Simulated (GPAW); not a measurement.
Runs of GPAW 26.7.0 on CrF2. It takes space group P-3m1 (No. 164, trigonal). The conventional cell has a = 3.036 Å, b = 3.036 Å, c = 4.898 Å, α = 90.00°, β = 90.00°, γ = 120.00°. Around Cr (site symmetry -3m) lie 6 F at 2.14 Å. F (site symmetry 3m) is surrounded by 3 Cr at 2.14 Å. Measurements of this composition are mostly on another form, of space group No. 14.

| level | potentials or basis | pressure (GPa) | moment (μB) | largest force (eV/Å) |
| --- | --- | --- | --- | --- |
| LDA | the program's PAW data sets (release 1.2.1) made for this functional, pw | -9.8 | 4.00 | 1.57 |
| RPBE | the program's PAW data sets (release 1.2.1) made for this functional, pw | (c) | 4.00 | (b) |
| revPBE | the program's PAW data sets (release 1.2.1) made for this functional, pw | 3.4 | 4.00 | 0.88 |
| PBEsol | PAW data sets generated in the run's folder for this functional, pw | -4.1 | 4.00 | (a) |

Alike in all rows: task band structure; spin collinear, ferromagnetic start; cell as given; k mesh 7 × 7 × 5; cutoff (eV) 800; smearing fermi-dirac 0.05 eV.

Task: Fill in the values left out.

Result: (a) 1.24; (b) 0.83; (c) 4.3.

Caveats: a cell with one magnetic atom can't hold antiferromagnetic order, which such compounds often take; forces of over 1 eV/Å show positions far from the minimum, so gaps and moduli don't describe the material at rest (some runs).

Runs at the PBE level aren't shown here.

Wall time of the runs with 3 atoms in the input: LDA band structure, 53 s; revPBE band structure, 56 s; RPBE band structure, 56 s; PBEsol band structure, 60 s. They ran on one thread of Intel Xeon 6975P-C (Granite Rapids). The times give a sense of scale, and aren't a controlled comparison. The hosts were shared with other jobs.
